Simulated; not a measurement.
Theory: DFT PBE, scalar-relativistic, plane waves, PAW. All cells share a 420 eV cutoff and Γ-centred k meshes spaced at most about 0.3 Å⁻¹ (about 0.25 or finer for metals, 2π included). No spin polarisation in the final relaxations.

All energies are static (0 K, no zero-point motion).

Two relaxed structures of BaNaF:

1.

```
CELL_PARAMETERS angstrom
5.60802 0.00000 0.00000
0.00000 5.60802 0.00000
0.00000 0.00000 4.21043
ATOMIC_POSITIONS crystal
Na 0.00000 0.00000 0.00000
Ba 0.50000 0.50000 0.00000
F 0.00000 0.00000 0.50000
```

2.

```
CELL_PARAMETERS angstrom
4.14048 0.00000 0.00000
0.00000 4.14048 0.00000
0.00000 0.00000 10.71461
ATOMIC_POSITIONS crystal
Na 0.50000 0.50000 0.00000
Na 0.00000 0.00000 0.00000
Ba 0.50000 0.00000 0.65863
Ba 0.00000 0.50000 0.34137
F 0.00000 0.50000 0.58128
F 0.50000 0.00000 0.41872
```

Task: Which form is favoured at zero pressure, and by what margin per atom?

Result: Cell 2 is lower, by 0.57 eV/atom. Cell 1 has space group P4/mmm (No. 123), 44.1 Å³/atom and no gap on its mesh; cell 2 has space group P4/nmm (No. 129), 30.6 Å³/atom and no gap. Counting F atoms around Ba and Na (those within 1.25 times the shortest such distance or 1.15 times the sum of covalent radii, 1.27 where that leaves under three; a plus sign parts nearer from farther groups; the shortest distance is added where it exceeds 1.18 times the sum of covalent radii), cell 1 has Ba 8 from 4.5 Å, Na 2 and cell 2 has Ba 1+4, Na 4 from 4.9 Å. The denser one is the lower, and pressure would at first widen the difference. Both come from invented guesses. A third cell relaxed alike, in P-6m2, lies 111 meV/atom below the lower of the two.

Cells relaxed within their symmetry can be saddle points.

Timing: 3 of the runs behind this (PBE cell relaxation; inputs of 3 to 6 atoms) took 64 s to 2.7 min of wall time each, on one thread of Intel Xeon Platinum 8259CL (Skylake/Cascade Lake). Launch command: `dft run input.yaml --threads 1 --pin off --max-ram 2560MiB --backend cpu --events-out ev --progress --plain --runs-dir out`. The hosts were shared with other jobs. The program was a development build.
